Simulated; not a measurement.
ZnC: rattling a relaxed structure

Theory: DFT PBE, scalar-relativistic, plane waves, PAW. Settings: cutoff 420 eV, Γ-centred mesh 22×22×22 on the computed 2-atom cell, Gaussian smearing of 0.10 eV; no spin polarisation.

The cell below (2 atoms, Fm-3m (No. 225)) is relaxed within its symmetry. It is a trial structure, and others of ZnC can lie lower.

```
CELL_PARAMETERS angstrom
0.00000 2.19474 2.19474
2.19474 0.00000 2.19474
2.19474 2.19474 0.00000
ATOMIC_POSITIONS crystal
Zn 0.00000 0.00000 0.00000
C 0.50000 0.50000 0.50000
```

For the test a repeat of it with 8 atoms was strained at random by about 1.5 %, the atoms were moved at random (σ = 0.05 Å), and all was relaxed without symmetry on a coarse k mesh with 0.1 eV smearing.

The k mesh leaves about 4 meV/atom of noise in metals.

Q: What happens?

A: It returns to Fm-3m (No. 225), within 1 meV/atom of the start's energy. No instability shows in this cell, though one random start can't exclude a very soft mode.

Cost: 3 runs of about 7.1 core-minutes in all, on Intel Xeon Platinum 8259CL (Skylake/Cascade Lake) (shared hosts).